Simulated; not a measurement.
Free-standing sheet of InSb (a trial structure of the honeycomb type), cell area 18.685 Å²:

```xyz
2
Lattice="4.6449 0.0000 0.0000 -2.3225 4.0226 0.0000 0.0000 0.0000 28.0000" Properties=species:S:1:pos:R:3 pbc="T T F"
In    0.0000    2.6818   14.3873
Sb    2.3225    1.3409   13.6127
```

Theory: DFT PBE+D3(BJ), scalar-relativistic, plane waves, PAW. Plane waves to 420 eV, a k mesh through Γ of 9×9×1 on the computed 2-atom cell and Gaussian smearing (0.02 eV); no spin polarisation. No periodic images along c.

In an external field along +c, atoms held, its energy changes by -21.984 meV a cell at +0.2 V/Å and by 6.964 meV at −0.2 V/Å.

Q: What dipole and polarisability along c does the sheet have?

A: ΔE = −pF − αF²/2. The odd part gives p = −[ΔE(+F) − ΔE(−F)]/(2F) = 0.0724 e·Å a cell (0.348 D; the two faces differ). The even part gives α = −[ΔE(+F) + ΔE(−F)]/F² = 0.3755 e·Å²/V.

Q: What thickness does that polarisability stand for?

A: α/(ε0·A) = 0.3755 × 180.95/18.685 = 3.64 Å. For a slab of thickness t and dielectric constant ε this equals t(1 − 1/ε), so it is the thickness over which the sheet would screen the field wholly.

Q: Predict the energy change at +0.35 V/Å.

A: −p·0.35 − α·0.35²/2 = -48.33 meV; the calculation gives -48.32 meV, so the response is still linear.

Spin-orbit coupling is left out, which matters for the bands of heavy elements.

Wall-clock times with 2 atoms in the input: PBE+D3(BJ) single point (3 runs), 30 s each on one thread (processor not recorded); PBE+D3(BJ) cell relaxation, 39 s on one thread of Arm Neoverse V1. This isn't a like-for-like benchmark. Some hosts were shared, so the times are rough. The program was a development build.
